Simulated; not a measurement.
Theory: DFT PBE, scalar-relativistic, plane waves, PAW. Settings: cutoff 420 eV, Γ-centred meshes spaced at most about 0.3 Å⁻¹, and about 0.25 Å⁻¹ or finer for metals (2π included), Gaussian smearing. No spin polarisation.

These are static total energies at zero pressure.

Compare these two cells of Ti2W3, each relaxed at this level.

A. Space group Fmmm (No. 69), orthorhombic, a = 3.173 Å, b = 4.549 Å, c = 22.800 Å. Ti is surrounded by 2 W at 2.74 Å, 4 Ti at 2.77 Å, 2 Ti at 2.95 Å, 2 Ti at 3.17 Å, 2 W at 3.18 Å and 2 Ti at 3.37 Å; W on a site of symmetry mmm has 8 W at 2.73–2.77 Å and 6 W at 3.17–3.18 Å; around W on a site of symmetry mm2 lie 6 W at 2.73–2.77 Å, 2 Ti at 2.74 Å, 4 W at 3.17–3.18 Å and 2 Ti at 3.18 Å.

B. Space group P6_3/mmc (No. 194), hexagonal, a = 2.799 Å, c = 24.451 Å. Around Ti lie 6 Ti at 2.80 Å and 6 W at 2.93 Å; around W on a site of symmetry -6m2 lie 6 W at 2.80 Å and 6 Ti at 2.93 Å; W on a site of symmetry 3m is surrounded by 9 W at 2.80–2.94 Å and 3 Ti at 2.93 Å.

Question: Which form is favoured at zero pressure, and by what margin per atom?

Answer: A is lower, by 0.33 eV/atom. A has Ti and W ordered on bcc sites, space group Fmmm (No. 69), 16.5 Å³/atom and no gap on its mesh; B has Ti and W ordered on hcp sites, space group P6_3/mmc (No. 194), 16.6 Å³/atom and no gap. Counting all near atoms (those within 1.25 times the shortest distance at each site; a plus sign parts nearer from farther groups), A has Ti 14, W 8+6 and B has Ti 12, W 12. Both come from invented guesses. Shaken at random and relaxed again, A came back. The lowest form computed isn't among them: it has Ti and W ordered on bcc sites, space group R-3m (No. 166), 16.1 Å³/atom and lies 67 meV/atom below the best shown. Checks on A: unstable against strain.

Spin–orbit coupling, which can matter for W, is left out. Cells without such a test can be saddle points. Some candidate types were left out of the draw beforehand, so a known form may be missing.
